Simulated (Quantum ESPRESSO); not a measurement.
The system is TePd.

```
Pd Te
1.0
     4.03477    0.00000    0.00000
    -2.01739    3.49422    0.00000
     0.00000    0.00000    3.93774
Pd Te
1 1
Cartesian
  0.0000 0.0000 0.0000
  2.0174 1.1647 1.9689
```

Measurements of this composition are mostly on another form, of space group No. 194.

| Quantity | Value |
| --- | --- |
| Program | Quantum ESPRESSO 7.5 |
| Task | phonons |
| Functional | PBE |
| Dispersion | D2 |
| Potentials or basis | GBRV 1.5 PBE |
| Cutoff | 612 eV |
| Density cutoff | 4898 eV |
| k mesh | 6 × 6 × 5 |
| Occupations | cold, width 0.2 eV |
| Spin | no spin polarisation |
| Mixing beta | 0.5 |
| Most SCF iterations | 120 |
| SCF threshold | 4e-10 Ry |

The cell and the atoms were relaxed first, to 21.82 Å³/atom (a = 3.744 Å, b = 3.744 Å, c = 3.596 Å, α = 90.00°, β = 90.00°, γ = 120.00°), and the response was taken there.

What is the highest optical frequency at the zone centre?

119 cm⁻¹, a mode of symmetry A''2 (IR).

Optical modes at Γ, degenerate ones joined:
| cm⁻¹ | components | symmetry | active in |
| --- | --- | --- | --- |
| 88 | 2 | E' | IR and Raman |
| 119 | 1 | A''2 | IR |

Caveat: the k mesh is coarse; the mesh is thin for the phonons of a metal; the volume moved by over 15 % at a fixed basis, so the end points are rough; pairwise dispersion overbinds metals, which lowers pressure and volume.

Run time: the PBE+D2 phonon run behind this needed 4.9 min (wall time) on one thread of Arm Neoverse V2. The host was shared, so the time is rough.
